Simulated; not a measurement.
CsI in the CsCl-type structure

Computed with an electronic-structure code (plane waves, PAW, 420 eV cutoff): PBE, scalar-relativistic, no spin polarisation, 3×3×5 k-mesh, Gaussian smearing of 0.05 eV. The datasets are the program's generated set soft_2.

```yaml
crystal:
  lattice:
    - [9.33093, 0.00000, 0.00000]
    - [0.00000, 9.33093, 0.00000]
    - [0.00000, 0.00000, 4.66547]
  atoms:
    - { symbol: Cs, position: [0.00000, 0.00000, 0.00000] }
    - { symbol: I, position: [0.25000, 0.25000, 0.50000] }
    - { symbol: Cs, position: [0.00000, 0.50000, 0.00000] }
    - { symbol: I, position: [0.25000, 0.75000, 0.50000] }
    - { symbol: Cs, position: [0.50000, 0.00000, 0.00000] }
    - { symbol: I, position: [0.75000, 0.25000, 0.50000] }
    - { symbol: Cs, position: [0.50000, 0.50000, 0.00000] }
    - { symbol: I, position: [0.75000, 0.75000, 0.50000] }
```

The compound is reported in the structure type of the start.

The cell above (space group Pm-3m at a tolerance of 0.05 Å) comes from a relaxation within its symmetry on a finer mesh. All atoms were then moved at random (spread 0.05 Å) and the cell was relaxed without symmetry.

Task: What does it relax into?

Result: It returns: the energy ends within 0.1 meV/atom of the undisturbed cell and space group Pm-3m is found again (tolerance 0.05 Å). The test covers only distortions that fit this cell.

step (a selection, trial steps included), E − E(end) (meV/atom) and a bar:
```
        1        3.8 ##############################
        2        1.6 #############
        3        0.0 
        4        0.0
```

For elements this heavy, spin–orbit coupling would shift levels and gaps; it isn't included here.

Wall time of the runs with 8 atoms in the input, where recorded: PBE single point, 8.2 s; PBE cell relaxation, 2.7 min. They ran on 2 threads of Arm Neoverse V2. Launch command: `dft run input.yaml --threads 2 --pin off --max-ram 2662MiB --backend cpu --events-out ev --progress --plain --runs-dir out`. The times give a sense of scale, and aren't a controlled comparison. The hosts were shared, so the times are rough. The program was a development build.
